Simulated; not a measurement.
Geometry optimisation: input, command and trajectory.

```yaml
crystal:
  lattice:
    - [4.3073814528, 0.0, 0.0]
    - [0.0, 4.3073814528, 0.0]
    - [0.0, 0.0, 4.3073814528]
  atoms:
    - { symbol: Zr, position: [0.5, 0.0, 0.0] }
    - { symbol: Zr, position: [0.0, 0.5, 0.0] }
    - { symbol: Zr, position: [0.0, 0.0, 0.5] }
    - { symbol: Ti, position: [0.0, 0.0, 0.0] }
basis:
  ecutwfc: 420
kpoints:
  mp_grid: { grid: [4, 4, 4] }
hamiltonian:
  xc: pbe
scf:
  occupations: { method: gaussian, width: 0.1 }
  lower_state_search: "off"
output:
  forces: true
  stress: true
  eigenvalues: true
relax:
  adjacent_minimum: "off"
  f_tol: 0.04
  max_steps: 70
  cell: { stress_tol: 0.4 }
```

```bash
dft run input.yaml --threads 1 --pin off --max-ram 2560MiB --backend cpu --events-out ev --progress --plain --runs-dir out
```

Level of theory: DFT PBE, scalar-relativistic, plane waves, PAW.

Of 8 frames 7 are shown, positions in Å and forces in eV/Å; the SCF threshold varies from step to step. Steps run on the plane waves of an earlier cell, with a Pulay correction in the pressure. The basis is chosen afresh for the last frame, the zero of the energies, and at times for earlier ones too; energy and pressure step there, also at an unchanged geometry. Here that happened at step 6 (-21 meV/atom, 1.1 GPa); the frames before carry an error of that size.

```xyz
4
Lattice="4.3074 0.0000 0.0000 0.0000 4.3074 0.0000 0.0000 0.0000 4.3074" Properties=species:S:1:pos:R:3:forces:R:3 pbc="T T T" step=1 free_energy_over_end_meV_per_atom=1361.94 pressure_GPa=49.05
Zr    2.1537    0.0000    0.0000    0.0000    0.0000    0.0000
Zr    0.0000    2.1537    0.0000    0.0000    0.0000    0.0000
Zr    0.0000    0.0000    2.1537    0.0000    0.0000    0.0000
Ti    0.0000    0.0000    0.0000    0.0000    0.0000    0.0000
4
Lattice="4.5174 0.0000 0.0000 0.0000 4.5174 0.0000 0.0000 0.0000 4.5174" Properties=species:S:1:pos:R:3:forces:R:3 pbc="T T T" step=2 free_energy_over_end_meV_per_atom=632.07 pressure_GPa=29.02
Zr    2.2587    0.0000    0.0000    0.0000    0.0000    0.0000
Zr    0.0000    2.2587    0.0000    0.0000    0.0000    0.0000
Zr    0.0000    0.0000    2.2587    0.0000    0.0000    0.0000
Ti    0.0000    0.0000    0.0000    0.0000    0.0000    0.0000
4
Lattice="4.7274 0.0000 0.0000 0.0000 4.7274 0.0000 0.0000 0.0000 4.7274" Properties=species:S:1:pos:R:3:forces:R:3 pbc="T T T" step=3 free_energy_over_end_meV_per_atom=203.09 pressure_GPa=13.21
Zr    2.3637    0.0000    0.0000    0.0000    0.0000    0.0000
Zr    0.0000    2.3637    0.0000    0.0000    0.0000    0.0000
Zr    0.0000    0.0000    2.3637    0.0000    0.0000    0.0000
Ti    0.0000    0.0000    0.0000    0.0000    0.0000    0.0000
4
Lattice="4.9361 0.0000 0.0000 0.0000 4.9361 0.0000 0.0000 0.0000 4.9361" Properties=species:S:1:pos:R:3:forces:R:3 pbc="T T T" step=4 free_energy_over_end_meV_per_atom=33.19 pressure_GPa=2.59
Zr    2.4681    0.0000    0.0000    0.0000    0.0000    0.0000
Zr    0.0000    2.4681    0.0000    0.0000    0.0000    0.0000
Zr    0.0000    0.0000    2.4681    0.0000    0.0000    0.0000
Ti    0.0000    0.0000    0.0000    0.0000    0.0000    0.0000
4
Lattice="4.9928 0.0000 0.0000 0.0000 4.9928 0.0000 0.0000 0.0000 4.9928" Properties=species:S:1:pos:R:3:forces:R:3 pbc="T T T" step=5 free_energy_over_end_meV_per_atom=24.24 pressure_GPa=0.29
Zr    2.4964    0.0000    0.0000    0.0000    0.0000    0.0000
Zr    0.0000    2.4964    0.0000    0.0000    0.0000    0.0000
Zr    0.0000    0.0000    2.4964    0.0000    0.0000    0.0000
Ti    0.0000    0.0000    0.0000    0.0000    0.0000    0.0000
4
Lattice="4.9928 0.0000 0.0000 0.0000 4.9928 0.0000 0.0000 0.0000 4.9928" Properties=species:S:1:pos:R:3:forces:R:3 pbc="T T T" step=6 free_energy_over_end_meV_per_atom=3.42 pressure_GPa=1.38
Zr    2.4964    0.0000    0.0000    0.0000    0.0000    0.0000
Zr    0.0000    2.4964    0.0000    0.0000    0.0000    0.0000
Zr    0.0000    0.0000    2.4964    0.0000    0.0000    0.0000
Ti    0.0000    0.0000    0.0000    0.0000    0.0000    0.0000
4
Lattice="5.0291 0.0000 0.0000 0.0000 5.0291 0.0000 0.0000 0.0000 5.0291" Properties=species:S:1:pos:R:3:forces:R:3 pbc="T T T" step=8 free_energy_over_end_meV_per_atom=0.00 pressure_GPa=0.24
Zr    2.5146    0.0000    0.0000    0.0000    0.0000    0.0000
Zr    0.0000    2.5146    0.0000    0.0000    0.0000    0.0000
Zr    0.0000    0.0000    2.5146    0.0000    0.0000    0.0000
Ti    0.0000    0.0000    0.0000    0.0000    0.0000    0.0000
```

The start puts this composition into another compound's structure type, which needn't suit it. The cell swells from 20.0 to 31.8 Å³ an atom, so the end can be far from any stable crystal. At the end the space group is Pm-3m (tolerance 0.05 Å).

Time: 22 s on 1 thread of Intel(R) Xeon(R) Platinum 8488C (Sapphire Rapids) (shared host), peak memory 0.44 GiB.

The k mesh is coarse. Spin polarisation was left out, and a magnetic state may lie lower.